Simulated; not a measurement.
Computed bands of a relaxed GdGa2 slab cut along (1 0 0).

Miller indices refer to the conventional cell of P6/mmm (No. 191), a = 4.242 Å, b = 4.242 Å, c = 4.171 Å, α = 90.00°, β = 90.00°, γ = 120.00°.

The slab has 9 planes, was cut to end in Ga at the top (+c) and Ga at the bottom, and its atoms stand where a relaxation without spin-orbit coupling left them. Listed are levels within 1.2 eV of the Fermi level, the 22 nearest at most. Weights are Löwdin projections on the datasets' atomic orbitals, as shares of the full norm: they are low for levels that spill into the vacuum or into shells that a dataset lacks. Two planes next to each face count as outer, 4 of 9 in all, so a level spread evenly over the slab has a weight near 0.44.

```yaml
crystal:
  lattice:
    - [4.24193, 0.00000, 0.00000]
    - [0.00000, 4.17121, 0.00000]
    - [0.00000, 0.00000, 24.79631]
  atoms:
    - { symbol: Ga, position: [0.00000, 0.50000, 0.29446] }
    - { symbol: Gd, position: [0.50000, 0.00000, 0.34923] }
    - { symbol: Ga, position: [0.00000, 0.50000, 0.39812] }
    - { symbol: Ga, position: [0.50000, 0.50000, 0.45004] }
    - { symbol: Gd, position: [0.00000, 0.00000, 0.50000] }
    - { symbol: Ga, position: [0.50000, 0.50000, 0.54996] }
    - { symbol: Ga, position: [0.00000, 0.50000, 0.60188] }
    - { symbol: Gd, position: [0.50000, 0.00000, 0.65077] }
    - { symbol: Ga, position: [0.00000, 0.50000, 0.70554] }
```

All numbers below come from DFT PBE+U, scalar-relativistic, plane waves, PAW.

Cutoff 420 eV; k points 7×7×1 on the computed 9-atom cell (Γ-centred); Gaussian smearing, width 0.10 eV; U_eff Gd 6.00 eV on the f shells (Löwdin-orthogonalised atomic orbitals); collinear spin with starting moments 0.0 7.9 0.0 0.0 7.8 0.0 0.0 7.9 0.0 μB; the SCF started from the saved density, moments and f occupations of an earlier run in this study. The cell repeats along c with a dipole correction in the vacuum.

Command
```bash
dft run input.yaml --threads 4 --pin off --max-ram 10240MiB --backend cpu --events-out ev --progress --plain --runs-dir out
```

7.2 min on 4 threads of Arm Neoverse N1, with other jobs on the host, peak memory 4 GiB

Levels at X (0.500, 0.000), in eV from the Fermi level, with weights (averaged over levels within 1.5 meV, which needn't be degenerate by symmetry):
| level | spin | outer two planes of both faces | f orbitals |
| --- | --- | --- | --- |
| -0.510 | ↑ | 0.08 | 0.00 |
| -0.433 | ↑ | 0.64 | 0.00 |
| -0.340 | ↑ | 0.58 | 0.00 |
| -0.265 | ↑ | 0.76 | 0.00 |
| -0.215 | ↓ | 0.64 | 0.02 |
| -0.183 | ↓ | 0.48 | 0.03 |
| -0.152 | ↓ | 0.08 | 0.00 |
| -0.146 | ↑ | 0.46 | 0.00 |
| 0.002 | ↓ | 0.60 | 0.00 |
| 0.172 | ↓ | 0.70 | 0.01 |
| 0.631 | ↑ | 0.78 | 0.00 |
| 0.914 | ↑ | 0.42 | 0.00 |
| 1.021 | ↓ | 0.70 | 0.03 |
| 1.095 | ↑ | 0.94 | 0.00 |

Levels at Γ (0.000, 0.000), in eV from the Fermi level, with weights (averaged over levels within 1.5 meV, which needn't be degenerate by symmetry):
```
 level  spin  outer two planes of both faces  f orbitals
-0.880     ↑                            0.60        0.00
-0.839     ↑                            0.12        0.00
-0.805     ↑                            0.14        0.00
-0.796     ↓                            0.10        0.02
-0.669     ↑                            0.40        0.00
-0.655     ↓                            0.60        0.00
-0.625     ↓                            0.12        0.01
-0.489     ↑                            0.20        0.00
-0.298     ↑                            0.91        0.00
-0.285     ↑                            0.52        0.00
-0.165     ↓                            0.16        0.01
-0.159     ↓                            0.28        0.00
-0.144     ↑                            0.30        0.00
 0.046     ↓                            0.20        0.03
 0.373     ↓                            0.57        0.00
 0.377     ↓                            0.84        0.00
```

Levels at Y (0.000, 0.500), in eV from the Fermi level, with weights (averaged over levels within 1.5 meV, which needn't be degenerate by symmetry):
```csv
level,spin,outer two planes of both faces,f orbitals
-1.173,↓,0.46,0.01
-0.905,↑,0.56,0.00
-0.741,↑,0.56,0.00
-0.656,↓,0.44,0.01
-0.407,↓,0.56,0.01
0.062,↑,0.38,0.00
0.218,↑,0.60,0.00
0.415,↓,0.44,0.02
0.667,↓,0.56,0.06
0.725,↓,0.62,0.00
0.822,↑,0.60,0.00
0.891,↑,0.88,0.00
```

Levels at S (0.500, 0.500), in eV from the Fermi level, with weights (averaged over levels within 1.5 meV, which needn't be degenerate by symmetry):
| level | spin | outer two planes of both faces | f orbitals |
| --- | --- | --- | --- |
| -1.139 | ↑ | 0.28 | 0.00 |
| -1.120 | ↓ | 0.18 | 0.00 |
| -0.805 | ↓ | 0.26 | 0.00 |
| -0.778 | ↑ | 0.96 | 0.00 |
| -0.774 | ↑ | 0.93 | 0.00 |
| -0.771 | ↑ | 0.94 | 0.00 |
| -0.763 | ↑ | 0.98 | 0.00 |
| -0.587 | ↑ | 0.58 | 0.00 |
| -0.503 | ↓ | 0.54 | 0.01 |
| -0.483 | ↑ | 0.60 | 0.00 |
| -0.391 | ↓ | 0.94 | 0.00 |
| -0.383 | ↓ | 0.96 | 0.00 |
| -0.373 | ↓ | 0.58 | 0.01 |
| -0.364 | ↓ | 0.96 | 0.00 |
| -0.331 | ↓ | 0.98 | 0.00 |

Bands cross the Fermi level. 25 of the listed levels have a weight of 0.6 or more on the outer planes; the nearest to the Fermi level is at 0.00 eV at X. The work function of the top face is 4.62 eV. In a slab this thin the states of the two faces can couple and split. The state reached may not be the lowest one. Spin-orbit coupling is left out, which matters for the bands of heavy elements. The AlB2 structure is a prototype's; whether GdGa2 takes it wasn't checked.
